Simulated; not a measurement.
Is this CdHg3Se4 stable against decomposition?

Method: DFT PBE, scalar-relativistic, plane waves, PAW. All cells share a 420 eV cutoff and Γ-centred k meshes spaced at most about 0.3 Å⁻¹ (about 0.25 or finer for metals, 2π included). No spin polarisation.

Energies over the elements count from the elements' standard structures at the same level, with no fitted energy shifts. The references include crystalline Hg.

All energies are static (0 K, no zero-point motion). The k mesh leaves some 4 meV/atom of noise in the energy of each metallic cell. These runs have no spin–orbit coupling, which can matter for Hg. The reference form of Se is held partly by dispersion forces, which this level lacks.

The competitors are the elements and 9 reference phases of this chemical system (from databases or known types, among them Cd2Hg, Cd3Hg, CdHg, CdHg2, CdHg3, CdHgSe2, CdSe, CdSe2), relaxed at the same level; other known phases may be missing.

The candidate was reached from: Cd and Hg ordered on zinc blende sites.

```yaml
crystal:
  lattice:
    - [4.41986, 0.00000, 0.00000]
    - [0.00000, 4.41986, 0.00000]
    - [0.00000, 0.00000, 12.46480]
  atoms:
    - { symbol: Cd, position: [0.00000, 0.00000, 0.00000] }
    - { symbol: Hg, position: [0.50000, 0.50000, 0.75142] }
    - { symbol: Hg, position: [0.00000, 0.00000, 0.50000] }
    - { symbol: Hg, position: [0.50000, 0.50000, 0.24859] }
    - { symbol: Se, position: [0.50000, 0.00000, 0.87735] }
    - { symbol: Se, position: [0.00000, 0.50000, 0.62571] }
    - { symbol: Se, position: [0.50000, 0.00000, 0.37429] }
    - { symbol: Se, position: [0.00000, 0.50000, 0.12265] }
```

Question: Where does it stand against these competitors?

Answer: Too close to call. Its formation energy is -0.320 eV/atom. The lowest competing mixture at this composition is this:

| phase | space group | source | share of atoms | ΔE_f (eV/atom) |
| --- | --- | --- | --- | --- |
| CdSe | F-43m (No. 216) | Materials Project | 0.2500 | -0.633 |
| HgSe | F-43m (No. 216) | COD | 0.7500 | -0.219 |

The mixture lies at -0.323 eV/atom, and the candidate lies level with it within the noise. The candidate matches no cell in the subsets of the Crystallography Open Database and the Materials Project at hand. Checks: phonons real on a 2×2×1 q mesh, imaginary between its points (to 24i cm⁻¹, which can come from the interpolation).
